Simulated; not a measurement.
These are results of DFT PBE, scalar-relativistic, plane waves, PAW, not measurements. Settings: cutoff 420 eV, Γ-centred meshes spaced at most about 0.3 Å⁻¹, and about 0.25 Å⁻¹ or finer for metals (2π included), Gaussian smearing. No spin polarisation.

Temperature and zero-point effects are left out.

Question: Order these relaxed structures of Ga2TeAs2 by energy, lowest first, with the energy over the lowest of them.
A.

```xyz
5
Lattice="1.7254 -9.0767 0.0000 1.7254 9.0767 0.0000 0.0000 0.0000 3.8985" Properties=species:S:1:pos:R:3 pbc="T T T"
Ga    1.7254    1.9669    1.9492
Ga    1.7254   -1.9669    1.9492
Te    0.0000    0.0000    0.0000
As    1.7254   -5.3932    0.0000
As    1.7254    5.3932    0.0000
```

B.

```xyz
5
Lattice="4.9303 0.0000 0.0000 -2.4651 4.2697 0.0000 0.0000 0.0000 5.6021" Properties=species:S:1:pos:R:3 pbc="T T T"
Ga    0.0000    2.8465    3.2912
Ga    2.4651    1.4232    3.2912
Te    0.0000    0.0000    2.5182
As    0.0000    2.8465    0.2877
As    2.4651    1.4232    0.2877
```

C.

```xyz
5
Lattice="5.1682 0.0000 0.0000 -2.5841 4.4758 0.0000 0.0000 0.0000 9.1570" Properties=species:S:1:pos:R:3 pbc="T T T"
Ga    0.0000    0.0000    1.8795
Ga    0.0000    0.0000    7.2774
Te    0.0000    0.0000    4.5785
As    0.0000    2.9838    4.5785
As    2.5841    1.4919    4.5785
```

D.

```xyz
5
Lattice="2.8116 -3.9755 0.0000 2.8116 3.9755 0.0000 0.0000 0.0000 5.5165" Properties=species:S:1:pos:R:3 pbc="T T T"
Ga    2.8116   -2.6832    0.0000
Ga    2.8116    2.6832    0.0000
Te    2.8116    0.0000    2.7583
As    2.8116    0.0000    0.0000
As    0.0000    0.0000    2.7583
```

Answer: A (0 meV/atom), B (46 meV/atom), D (104 meV/atom), C (605 meV/atom). Forms: A Cmmm; B P6mm; D Cmmm; C P6/mmm. Counting As or Te atoms around Ga (for each partner element, those within 1.25 times its shortest distance or 1.15 times the sum of covalent radii, where it is the nearest in units of that sum or under 1.3; a plus sign parts groups by distance over the sum of covalent radii; the shortest distance is added where it exceeds 1.18 times the sum of covalent radii): A has Ga 8 from 3.1 Å; B has Ga 5; D has Ga 1+4; C has Ga 1. A holds As–As chains (shortest 2.43 Å) (bonds between like non-metal atoms; other contacts aren't counted). All come from invented guesses. Even the lowest of the cells shown lies +0.09 eV/atom against the elements.

Weakly bound directions are ill-defined at this level, which has no dispersion term (P6/mmm), and this can change margins and order among such cells. Spin–orbit coupling, which can matter for Te, is left out. Cells relaxed within their symmetry can be saddle points. Some structure types and database cells were kept out of the candidates from the start, so a known form may be missing.
